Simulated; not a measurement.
4 guesses for Zr3SiW and where they end

All numbers below come from DFT PBE, scalar-relativistic, plane waves, PAW. All cells share a 420 eV cutoff and Γ-centred k meshes spaced at most about 0.3 Å⁻¹ (about 0.25 or finer for metals, 2π included). No spin polarisation in the final relaxations.

Each guess was relaxed in cell and atoms at zero pressure, within the symmetry of its start. These are static total energies at zero pressure. Coordination counts W or Zr atoms around Si (for each partner element, those within 1.25 times its shortest distance or 1.15 times the sum of covalent radii, where it is the nearest in units of that sum or under 1.3; the shortest distance is added where it is long for a bond).

```
guess     made from  start group  V start (Å³/atom)               end group  V end (Å³/atom)  coordination at the end  gap on mesh (eV)  E over the lowest end (meV/atom)
    1   FeBiO3 type         R-3m               14.8                       ?                ?                        ?                 ?                                 ?
    2   TiPbO3 type         Pmmm               15.0  Pm-3m (antiperovskite)             22.9                     Si 6                 0                               359
    3  RbCuBr3 type        Pm-3m               14.3  Pm-3m (antiperovskite)             25.3         Si 12 from 3.6 Å                 0                               622
    4   random cell       P4/mmm               17.3                  P4/mmm             21.9                     Si 8                 0                                 0
```

Guess 1 as it starts:

```
CELL_PARAMETERS angstrom
2.95658 1.70698 2.43936
-2.95658 1.70698 2.43936
0.00000 -3.41396 2.43936
ATOMIC_POSITIONS crystal
Zr 0.00000 0.50000 0.50000
Zr 0.50000 0.00000 0.50000
Zr 0.50000 0.50000 0.00000
Si 0.00000 0.00000 0.00000
W 0.50000 0.50000 0.50000
```

Problem. Fill in the missing row: what does this guess relax into, and where does it rank?

Solution. It ends in space group R-3m (No. 166), with a = 6.271 Å, c = 11.175 Å, 25.4 Å³/atom and no gap. It lies 0.59 eV/atom over the lowest end, above guess 2 and below guess 3. Counting W or Zr atoms around Si, this end has Si 6 and the lowest (guess 4) has Si 8.

```cif
data_structure
_symmetry_space_group_name_H-M 'R-3m:H'
_symmetry_Int_Tables_number 166
_cell_length_a 6.2709
_cell_length_b 6.2709
_cell_length_c 11.1753
_cell_angle_alpha 90.000
_cell_angle_beta 90.000
_cell_angle_gamma 120.000
_cell_volume 380.58
loop_
_atom_site_label
_atom_site_type_symbol
_atom_site_symmetry_multiplicity
_atom_site_Wyckoff_symbol
_atom_site_fract_x
_atom_site_fract_y
_atom_site_fract_z
_atom_site_occupancy
Zr1 Zr 9 e 0.00000 0.50000 0.00000 1
Si1 Si 3 a 0.00000 0.00000 0.00000 1
W1 W 3 b 0.33333 0.66667 0.16667 1
```

The zero of energy is the elements' standard structures at the same level; no fitted shifts are applied.

Problem. Is the lowest end bound against the elements?

Solution. No: its formation energy is +0.33 eV/atom. It can't be a ground state, since the elements alone are lower.

These runs have no spin–orbit coupling, which can matter for W. A magnetic state wasn't ruled out in cells without spin, among them P4/mmm, R-3m. Cells relaxed within their symmetry can be saddle points. A lower structure may well exist outside this small set. Some structure types and database cells were kept out of the candidates from the start, so a known form may be missing.

Time and hardware: 4 of the runs behind this (PBE cell relaxation; inputs of 5 atoms) needed 8.6 s to 1.7 min of wall time each, on one thread of Intel Xeon 6975P-C (Granite Rapids). Launch command: `dft run input.yaml --threads 1 --pin off --max-ram 2560MiB --backend cpu --events-out ev --progress --plain --runs-dir out`. The hosts were shared with other jobs. The program was a development build.
